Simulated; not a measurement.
## Cs2Zr2Ru: competing structures

Computed with DFT PBE, scalar-relativistic, plane waves, PAW. All cells share a 420 eV cutoff and Γ-centred k meshes spaced at most about 0.3 Å⁻¹ (about 0.25 or finer for metals, 2π included). No spin polarisation.

Energies over the elements count from the elements' standard structures at the same level, with no fitted energy shifts.

Temperature and zero-point effects are left out. The comparison covers the computed candidates alone.

Invented guesses were relaxed alike, and ends that match in structure were merged. ΔE counts from the first row. Coordination counts all near atoms (those within 1.25 times the shortest distance at each site; a plus sign parts nearer from farther groups; a slash parts the counts of unlike sites).

| # | reached from | type and space group | atoms | Å³/atom | coordination | ΔE (meV/atom) | gap on mesh (eV) |
| --- | --- | --- | --- | --- | --- | --- | --- |
| 1 | a relaxed cell, shaken at random and relaxed again | P-1 (No. 2) | 10 | 44.2 | Cs 8/13, Zr 3+1/3+3, Ru 6 | 0 | 0.00 |
| 2 | Ho2SeO2 type (P-3m1) | P-3m1 (No. 164) | 5 | 42.0 | Cs 9+3, Zr 3+3, Ru 6 | 93 | 0.00 |
| 3 | random cell | P4mm (No. 99) | 5 | 46.6 | Cs 8+1/4+8, Zr 2+4, Ru 4 | 263 | 0.06 |
| 4 | random cell | P6/mmm (No. 191) | 5 | 50.2 | Cs 1, Zr 6, Ru 6 | 320 | 0.00 |

The lowest: Space group P-1 (No. 2), triclinic, a = 4.180 Å, b = 7.052 Å, c = 15.215 Å, α = 99.8°, β = 90.2°, γ = 90.0°. Cs on its first site is surrounded by 3 Zr at 3.90–3.93 Å, 2 Ru at 3.97 Å, 2 Cs at 4.18 Å, 2 Zr at 4.50–4.72 Å, 4 Cs at 4.51–4.55 Å and 1 Ru at 4.91 Å; around Cs on its second site lie 2 Cs at 4.18 Å, 4 Cs at 4.51–4.55 Å and 2 Zr at 4.89–4.90 Å; around Zr on its first site lie 2 Ru at 2.62 Å, 1 Ru at 2.83 Å, 5 Zr at 3.16–3.35 Å, 2 Cs at 3.93 Å, 2 Zr at 4.18 Å, 1 Ru at 4.22 Å and 1 Cs at 4.50 Å; Zr on its second site has 3 Ru at 2.59–2.74 Å, 5 Zr at 3.16–3.35 Å, 1 Cs at 3.90 Å, 2 Zr at 4.18 Å, 3 Cs at 4.72–4.90 Å and 2 Ru at 4.92 Å; Ru is surrounded by 6 Zr at 2.59–2.83 Å, 2 Cs at 3.97 Å, 6 Ru at 4.18–4.37 Å, 1 Zr at 4.22 Å, 1 Cs at 4.91 Å and 4 Zr at 4.92–5.05 Å. Its energy over the elements is +0.19 eV/atom. It can't be a ground state, since the elements alone are lower. An observed structure of this formula, if there is one, may be missing.

```
Cs Zr Ru
1.0
     4.17980    0.00000    0.00000
    -0.00036    7.05154    0.00000
    -0.06287   -2.59581   14.99230
Cs Zr Ru
4 4 2
Cartesian
  3.1038 -0.8505 11.2226
  1.0083 2.6944 13.1530
  1.0127 5.3063 3.7697
  3.1082 1.7613 1.8393
  3.1033 -0.2792 6.7615
  1.0134 2.2815 6.2371
  1.0133 4.7349 8.2308
  3.1032 2.1742 8.7552
  3.1032 3.9402 6.8605
  1.0134 0.5155 8.1318
```

The second: Space group P-3m1 (No. 164), trigonal, a = 4.224 Å, c = 13.590 Å. Cs has 3 Zr at 4.13 Å and 6 Cs at 4.22 Å; around Zr lie 3 Ru at 2.66 Å, 3 Zr at 3.22 Å and 3 Cs at 4.13 Å; Ru has 6 Zr at 2.66 Å. Counting all near atoms, the first has Cs 8/13, Zr 3+1/3+3, Ru 6 and the second has Cs 9+3, Zr 3+3, Ru 6. Cells relaxed within their symmetry can be saddle points.

Space group P-3m1 (No. 164). a = 4.224 Å, b = 4.224 Å, c = 13.590 Å, α = 90.00°, β = 90.00°, γ = 120.00°
| atom | site | symmetry | x | y | z |
| --- | --- | --- | --- | --- | --- |
| Cs | 2d | 3m. | 0.3333 | 0.6667 | 0.6770 |
| Zr | 2d | 3m. | 0.3333 | 0.6667 | 0.0774 |
| Ru | 1a | -3m. | 0.0000 | 0.0000 | 0.0000 |

Some types were kept out of the candidates beforehand, so the set may lack a known form.
